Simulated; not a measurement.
## A trial form of Al₆O

These are results of DFT PBE, scalar-relativistic, plane waves, PAW, not measurements. Cutoff 420 eV, Gaussian smearing, Γ-centred meshes. Cell and atoms relax first on a coarse mesh, the cell is then made exact in the group found at 0.06 to 0.08 Å, and last on a converged mesh; the steps can't lower the symmetry of their start. No spin polarisation.

This trial cell of Al₆O was written down by chemical analogy (P3m1, No. 156). Its size is a guess.

```
Al O
1.0
     2.86000    0.00000    0.00000
    -1.43000    2.47683    0.00000
     0.00000    0.00000   14.35000
Al O
6 1
Direct
  0.33333 0.66667 0.05600
  0.00000 0.00000 0.87100
  0.66667 0.33333 0.70800
  0.00000 0.00000 0.38200
  0.33333 0.66667 0.54500
  0.66667 0.33333 0.21900
  0.00000 0.00000 0.00000
```

Energies over the elements count from the elements' standard structures at the same level (O₂ as a molecule), with no fitted energy shifts.

Q: Which structure results?

A: The symmetry stays P3m1 (No. 156). The volume per atom grows by 2.8 %, from 14.5 to 14.9 Å³. The shortest distance goes from 1.84 Å (Al–O) to 1.92 Å (Al–O). Conventional cell: a = 2.886 Å, c = 14.488 Å. Al on its first site is surrounded by 3 O at 1.92 Å and 9 Al at 2.79–2.89 Å; Al on its second site has 1 O at 2.06 Å and 9 Al at 2.89 Å; Al on its third site is surrounded by 12 Al at 2.84–2.89 Å; Al on its fourth site is surrounded by 12 Al at 2.83–2.89 Å; O has 3 Al at 1.92 Å and 1 Al at 2.06 Å; 2 more sites not described.

```
CELL_PARAMETERS angstrom
2.88639 0.00000 0.00000
-1.44320 2.49969 0.00000
0.00000 0.00000 14.48804
ATOMIC_POSITIONS crystal
Al 0.33333 0.66667 0.06946
Al 0.00000 0.00000 0.86179
Al 0.66667 0.33333 0.69921
Al 0.00000 0.00000 0.38155
Al 0.33333 0.66667 0.54079
Al 0.66667 0.33333 0.22409
O 0.00000 0.00000 0.00410
```

Q: Give its energy and gap.

A: The formation energy is −0.58 eV/atom. The gap on the 12×12×2 mesh of the 7-atom cell is 0 eV (a metal).

Whether it is stable depends on the other phases of the system, which aren't compared here.

The last run used Gaussian smearing of 0.10 eV. A later test with randomly moved atoms came back to the same energy, though modes that don't fit the test's cell weren't probed.

Wall-clock times with 7 atoms in the input, where recorded: PBE single point (2 runs), 7.4 to 7.5 s each; PBE cell relaxation (2 runs), 12 to 29 s each. They ran on one thread of Intel Xeon 6975P-C (Granite Rapids). Launch command: `dft run input.yaml --threads 1 --pin off --max-ram 2560MiB --backend cpu --events-out ev --progress --plain --runs-dir out`. Each time covers all that its run computed. The hosts were shared, so the times are rough. The program was a development build.
